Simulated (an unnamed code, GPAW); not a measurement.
## benzene-1,4-diselenol between two Cu chains: relaxation, then transmission at several levels

Wanted: T(E) of benzene-1,4-diselenol between two Cu chains at a relaxed geometry in two programs, beside the unrelaxed structure.

Program: GPAW 26.7.0 and the unnamed code. Level of theory: unnamed-code plane waves; relaxation of the junction with the lead ends held; PAW set soft_1, in the first sound run; inputs show where later runs differ. Results are calculated unless marked as measured.

Most raw output is cut from this account.

## 1. Set-up

The cell holds 24 atoms: 12 Cu, 2 Se, 6 C and 4 H. Its edges and angles: a = 10.803 Å, b = 11.266 Å, c = 33.170 Å, α = 90.0°, β = 90.0°, γ = 90.0°. Regions: left lead, 6 atoms (6 Cu); channel, 12 atoms (2 Se, 6 C and 4 H); right lead, 6 atoms (6 Cu). Vacuum lies along a and b. The structure is stacked along c, and the current runs across the ab planes.

## 2. Relaxing the atoms

Transmission follows bond lengths closely, so the atoms between the held lead ends are relaxed first, from a slightly shaken start that lets symmetry break.

The input, input.yaml:

```yaml
crystal:
  lattice:
    - [10.8030082987, 0.0, 0.0]
    - [0.0, 11.2662669303, 0.0]
    - [0.0, 0.0, 33.1697721214]
  atoms:
    - { symbol: Cu, position: [0.5, 0.5, 0.0346701206] }
    - { symbol: Cu, position: [0.5, 0.5, 0.1040103618] }
    - { symbol: Cu, position: [0.5, 0.5, 0.173350603] }
    - { symbol: Cu, position: [0.5, 0.5, 0.2426908443] }
    - { symbol: Cu, position: [0.5037510311, 0.5009135872, 0.3109792331] }
    - { symbol: Cu, position: [0.4994804619, 0.4990960681, 0.3811654076] }
    - { symbol: Se, position: [0.5016575291, 0.2851933962, 0.4008083952] }
    - { symbol: C, position: [0.4968676864, 0.2879699425, 0.458590687] }
    - { symbol: H, position: [0.3026852466, 0.2866924535, 0.464325354] }
    - { symbol: H, position: [0.7001728936, 0.2859909691, 0.4627640061] }
    - { symbol: C, position: [0.385530224, 0.2896354663, 0.4777027313] }
    - { symbol: C, position: [0.6134951038, 0.2837647242, 0.4799081769] }
    - { symbol: C, position: [0.3885939145, 0.2920914905, 0.5204410887] }
    - { symbol: C, position: [0.6063456428, 0.2848323609, 0.5208642493] }
    - { symbol: H, position: [0.306295779, 0.2900551535, 0.5384609606] }
    - { symbol: H, position: [0.696720342, 0.2871169218, 0.5369733367] }
    - { symbol: C, position: [0.5032474107, 0.2869678893, 0.5419484095] }
    - { symbol: Se, position: [0.5045014045, 0.2862752583, 0.6000361849] }
    - { symbol: Cu, position: [0.4962664366, 0.4993722897, 0.619378841] }
    - { symbol: Cu, position: [0.5033117001, 0.4962941051, 0.6856849895] }
    - { symbol: Cu, position: [0.5, 0.5, 0.7573091557] }
    - { symbol: Cu, position: [0.5, 0.5, 0.826649397] }
    - { symbol: Cu, position: [0.5, 0.5, 0.8959896382] }
    - { symbol: Cu, position: [0.5, 0.5, 0.9653298794] }
kpoints:
  mp_grid: { grid: [1, 1, 3] }
hamiltonian:
  xc: pbe
  pseudopotentials: { kind: paw, paw: { folder: soft_1 } }
scf:
  occupations: { method: fermi_dirac, width: 0.1 }
relax:
  f_tol: 0.03
  max_steps: 80
  constraints: [{ sites: [0, 1, 2, 3, 20, 21, 22, 23] }]
```

The run is started by

```console
$ dft run input.yaml --threads 4 --pin off --max-ram 8192MiB --backend cpu --events-out ev --progress --plain --runs-dir out
```

The job ended after 13 min (4 threads of AMD EPYC 9R45, shared host; peak memory 5.8 GiB; 48 min of CPU time).

Relaxation path (22 of 53):

| step | energy less that of the first step (eV) | largest force component (eV/Å) |
| --- | --- | --- |
| 1 | 0.0000 | 5.4708 |
| 3 | -1.1142 | 0.8865 |
| 6 | -1.3611 | 0.2950 |
| 8 | -1.5146 | 0.1378 |
| 11 | -1.6570 | 0.0854 |
| 13 | -1.6817 | 0.0764 |
| 16 | -1.7182 | 0.2037 |
| 18 | -1.7492 | 0.1976 |
| 21 | -1.7885 | 0.1852 |
| 23 | -1.8099 | 0.1160 |
| 26 | -1.8252 | 0.0852 |
| 28 | -1.8319 | 0.0650 |
| 31 | -1.8357 | 0.0611 |
| 33 | -1.8376 | 0.0597 |
| 36 | -1.8414 | 0.0411 |
| 38 | -1.8432 | 0.0481 |
| 41 | -1.8529 | 0.1362 |
| 43 | -1.8644 | 0.0517 |
| 46 | -1.8788 | 0.1069 |
| 48 | -1.8913 | 0.0356 |
| 51 | -1.8985 | 0.0480 |
| 53 | -1.9003 | 0.0240 |

The atoms that moved most (Å):

```csv
atom,dx,dy,dz,length
H9,1.659,3.302,-1.032,3.837
H15,1.104,3.160,-1.083,3.519
C11,1.117,2.421,-0.890,2.811
C13,0.798,2.337,-0.941,2.643
Cu5,-0.657,1.738,-0.927,2.076
Se7,1.152,1.338,-0.799,1.938
Cu6,0.132,0.107,-1.804,1.812
C8,0.646,1.409,-0.882,1.783
```

This step gave:

* free energy: -91986.0841 eV
* smearing term TS: 0.4892 eV
* symmetry operations: 1

The relaxation lowered the energy of the cell by 1.90 eV.

## 3. Plane-wave reference (PBE)

Plane waves give the reference curve, free of the bias of atom-centred orbitals.

This step: unnamed-code plane waves; Landauer transmission by layers, zero bias; PAW set soft_1 (unnamed code).

The input, input.yaml:

```yaml
crystal:
  lattice:
    - [10.8030082987, 0.0, 0.0]
    - [0.0, 11.2662669303, 0.0]
    - [0.0, 0.0, 33.1697721214]
  atoms:
    - { symbol: Cu, position: [0.5, 0.5, 0.0346701206] }
    - { symbol: Cu, position: [0.5, 0.5, 0.1040103618] }
    - { symbol: Cu, position: [0.5, 0.5, 0.173350603] }
    - { symbol: Cu, position: [0.5, 0.5, 0.2426908443] }
    - { symbol: Cu, position: [0.4429717854, 0.6551496221, 0.2830244666] }
    - { symbol: Cu, position: [0.5116618579, 0.5086123315, 0.3267858064] }
    - { symbol: Se, position: [0.6082617589, 0.403998273, 0.3767108269] }
    - { symbol: C, position: [0.5566513201, 0.41302547, 0.4319926507] }
    - { symbol: H, position: [0.4562117953, 0.5797984568, 0.433211648] }
    - { symbol: H, position: [0.6523371963, 0.2466156055, 0.4422840656] }
    - { symbol: C, position: [0.4889390881, 0.5045089203, 0.4508793337] }
    - { symbol: C, position: [0.5985198066, 0.3177173932, 0.4560917704] }
    - { symbol: C, position: [0.4624451784, 0.4995164101, 0.492056973] }
    - { symbol: C, position: [0.570231934, 0.3118018776, 0.4968599793] }
    - { symbol: H, position: [0.4085255288, 0.5705718633, 0.5058143683] }
    - { symbol: H, position: [0.6011312207, 0.2357067884, 0.5144908714] }
    - { symbol: C, position: [0.5000061926, 0.4017241268, 0.5156696712] }
    - { symbol: Se, position: [0.4381883443, 0.366860454, 0.5688290688] }
    - { symbol: Cu, position: [0.4833826669, 0.4811801424, 0.6235071432] }
    - { symbol: Cu, position: [0.5446152977, 0.4366069346, 0.6904585553] }
    - { symbol: Cu, position: [0.5, 0.5, 0.7573091557] }
    - { symbol: Cu, position: [0.5, 0.5, 0.826649397] }
    - { symbol: Cu, position: [0.5, 0.5, 0.8959896382] }
    - { symbol: Cu, position: [0.5, 0.5, 0.9653298794] }
kpoints:
  mp_grid: { grid: [1, 1, 3] }
hamiltonian:
  xc: pbe
  pseudopotentials: { kind: paw, paw: { folder: soft_1 } }
scf:
  occupations: { method: fermi_dirac, width: 0.1 }
output:
  transmission:
    leads: [[0, 1]]
    e_range: [-2, 2]
    de: 0.025
    kmesh: [1, 1]
    reduced_basis: true
  write_potential: true
  write_density: true
  volumetric_format: npy
```

Elapsed: 57 min, on 4 threads; peak memory 6.3 GiB.

Numbers from this step:

| Item | Value |
| --- | --- |
| lead level | 0 eV from the Fermi level |
| transmission at the Fermi level (one spin) | 0.008591 |
| open channels of the lead at the Fermi level (one spin) | 1 |
| step of the potential along the lead | 35.3 meV |
| offset of the lead | 0 Å |
| filling of the lead less its bulk value, in size | 150.7 meV |
| conductance | 0.009323 G₀ |

One spin. Table of transmission, zone mean by energy, zero at the Fermi level:

```csv
energy (eV),"transmission, zone mean"
-2.000,0.757
-1.800,0.140
-1.600,0.0134
-1.400,0.702
-1.325,0.886
-1.200,0.335
-1.050,0.533
-1.000,0.233
-0.875,0.532
-0.800,0.251
-0.600,0.140
-0.450,0.610
-0.400,0.216
-0.200,0.0622
0.000,0.00859
0.200,7.0e-4
0.400,2.0e-4
0.600,1.7e-4
0.800,2.6e-4
1.000,5.5e-4
1.200,0.00140
1.400,0.00481
1.600,0.0246
1.800,0.0332
2.000,0.0129
```

One spin. The open channels, zone mean by energy, zero at the Fermi level:

```
energy (eV)  open channels, zone mean
     -2.000                         1
     -1.900                         1
     -1.800                         3
     -1.700                         3
     -1.600                         3
     -1.500                         3
     -1.400                         3
     -1.300                         3
     -1.200                         3
     -1.100                         4
     -1.000                         4
     -0.900                         6
     -0.800                         6
     -0.700                         6
     -0.600                         6
     -0.500                         4
     -0.400                         4
     -0.300                         4
     -0.200                         3
     -0.100                         1
      0.000                         1
      0.100                         1
      0.200                         1
      0.300                         1
      0.400                         1
      0.500                         1
      0.600                         1
      0.700                         1
      0.800                         1
      0.900                         1
      1.000                         1
      1.100                         1
      1.200                         1
      1.300                         1
      1.400                         1
      1.500                         1
      1.600                         1
      1.700                         1
      1.800                         1
      1.900                         1
      2.000                         1
```

Crystal 0, spin -, k parallel (0, 0); distinct values, listed up to 1.5 1/Å. The Im kz of the slowest decaying states by energy, zero at the Fermi level:

```csv
energy (eV),decay 1 (Å⁻¹),decay 2 (Å⁻¹),decay 3 (Å⁻¹),decay 4 (Å⁻¹)
-2.000,0.327,0.327,0.667,1.11
-1.800,0.588,1.03,1.03,1.28
-1.600,0.494,0.936,0.936,1.26
-1.400,0.370,0.813,0.813,1.24
-1.200,0.160,0.635,0.635,1.22
-1.000,0.275,0.275,1.20,1.21
-0.800,1.18,1.19,1.22,1.31
-0.600,1.16,1.17,1.20,1.29
-0.400,0.583,1.15,1.15,1.18
-0.200,0.153,0.788,1.13,1.13
0.000,0.224,0.224,0.337,0.925
0.200,0.304,0.304,0.448,1.03
0.400,0.353,0.354,0.533,1.08
0.600,0.386,0.386,0.602,1.05
0.800,0.406,0.407,0.661,1.03
1.000,0.417,0.417,0.712,1.00
1.200,0.420,0.420,0.756,0.974
1.400,0.414,0.415,0.796,0.946
1.600,0.402,0.403,0.832,0.917
1.800,0.383,0.384,0.865,0.887
2.000,0.356,0.357,0.856,0.895
```

Crystal 0, spin -, k parallel (0, 0). The Re kz of states that move upwards by energy, zero at the Fermi level:

| energy (eV) | channel 1 (Å⁻¹) | channel 2 (Å⁻¹) | channel 3 (Å⁻¹) | channel 4 (Å⁻¹) | channel 5 (Å⁻¹) | channel 6 (Å⁻¹) |
| --- | --- | --- | --- | --- | --- | --- |
| -2.000 | 0.574 | - | - | - | - | - |
| -1.800 | -1.24 | -1.24 | 0.619 | - | - | - |
| -1.600 | -0.984 | -0.983 | 0.664 | - | - | - |
| -1.400 | -0.833 | -0.833 | 0.710 | - | - | - |
| -1.200 | -0.710 | -0.709 | 0.760 | - | - | - |
| -1.000 | -0.598 | -0.598 | 0.296 | 0.817 | - | - |
| -0.800 | -0.491 | -0.490 | 0.448 | 0.625 | 0.625 | 0.885 |
| -0.600 | -0.382 | -0.381 | 0.555 | 0.976 | 1.23 | 1.23 |
| -0.400 | -0.259 | -0.259 | 0.636 | 1.11 | - | - |
| -0.200 | -0.0507 | -0.0483 | 0.699 | - | - | - |
| 0.000 | 0.750 | - | - | - | - | - |
| 0.200 | 0.794 | - | - | - | - | - |
| 0.400 | 0.831 | - | - | - | - | - |
| 0.600 | 0.865 | - | - | - | - | - |
| 0.800 | 0.897 | - | - | - | - | - |
| 1.000 | 0.926 | - | - | - | - | - |
| 1.200 | 0.954 | - | - | - | - | - |
| 1.400 | 0.981 | - | - | - | - | - |
| 1.600 | 1.01 | - | - | - | - | - |
| 1.800 | 1.03 | - | - | - | - | - |
| 2.000 | 1.06 | - | - | - | - | - |

The electrostatic potential energy of an electron (with the applied field's), less the Fermi level, planar mean oscillates, so the rows of the table below give means over windows of 2.21 Å about each position, cut where the curve ends. Its first 14 maxima inside the range that stand out by 2 % of the span (Å: eV): 2.2: 4.92, 4.6: 4.85, 6.8: 4.71, 8.7: 3.85, 10.2: 4.03, 12.5: 4.42, 13.6: 4.64, 15.8: 4.32, 17.8: 4.67, 18.9: 4.55, 19.8: 4.64, 21.8: 4.85, 24.0: 4.87, 26.2: 4.95. Its first 14 minima: 1.2: 3.98, 3.4: 3.92, 5.7: 3.84, 8.1: 3.56, 9.4: 3.54, 10.8: 3.63, 13.0: 4.36, 14.7: 3.29, 16.7: 3.31, 18.4: 4.46, 19.3: 4.50, 20.6: 3.90, 22.9: 3.94, 25.1: 3.96.

Table of electrostatic potential energy of an electron (with the applied field's), less the Fermi level, planar mean by z; means over each step:

| z (Å) | electrostatic potential energy of an electron (with the applied field's), less the Fermi level, planar mean (eV) |
| --- | --- |
| 1.10 | 4.48 |
| 3.31 | 4.42 |
| 5.53 | 4.35 |
| 7.73 | 4.08 |
| 9.95 | 3.75 |
| 12.16 | 4.30 |
| 14.37 | 3.91 |
| 16.57 | 3.85 |
| 18.79 | 4.55 |
| 21.00 | 4.39 |
| 23.21 | 4.43 |
| 25.41 | 4.47 |
| 27.62 | 4.50 |
| 29.84 | 4.50 |
| 32.04 | 4.47 |

The valence density, planar mean oscillates, so the rows of the table below give means over windows of 2.21 Å about each position, cut where the curve ends. Its first 14 maxima inside the range that stand out by 2 % of the span (Å: e/Å³): 1.2: 0.227, 3.4: 0.221, 5.7: 0.229, 8.1: 0.223, 9.4: 0.228, 10.9: 0.221, 12.5: 0.177, 14.7: 0.0798, 16.7: 0.0796, 18.9: 0.179, 20.6: 0.225, 22.9: 0.223, 25.1: 0.221, 27.4: 0.228. Its first 14 minima: 2.4: 0.00883, 4.6: 0.00869, 6.9: 0.00889, 8.7: 0.0361, 10.2: 0.0297, 11.6: 0.0255, 13.6: 0.0193, 15.8: 0.0463, 18.0: 0.0210, 19.9: 0.0206, 21.8: 0.00922, 24.0: 0.00914, 26.2: 0.00875, 28.6: 0.00862.

Valence density, planar mean against z; means over each step:

| z (Å) | valence density, planar mean (e/Å³) |
| --- | --- |
| 1.10 | 0.0703 |
| 3.31 | 0.0702 |
| 5.53 | 0.0704 |
| 7.73 | 0.0737 |
| 9.95 | 0.122 |
| 12.16 | 0.0739 |
| 14.37 | 0.0490 |
| 16.57 | 0.0555 |
| 18.79 | 0.0622 |
| 21.00 | 0.0714 |
| 23.21 | 0.0707 |
| 25.41 | 0.0703 |
| 27.62 | 0.0703 |
| 29.84 | 0.0703 |
| 32.04 | 0.0740 |

The largest of the program's own error estimates on the conductance is 168 %. T at the Fermi level is 0.00859; the potential still steps by 35.3 meV from one lead period to the next, more than the program accepts for a lead, so the cell is too short for a firm reference, and the program's own error estimates apply.

(Part 1 of 3 ends here.)

[Logs are printed without paths, hosts, clocks, repeated set-up lines and the standing remarks that a program may print on its own settings, such as how far it seeks lower states.]

[Hosts, paths, dates, database ids (printed as entryN), source tags and the programs' standing remarks are cut or masked in the printed files.]
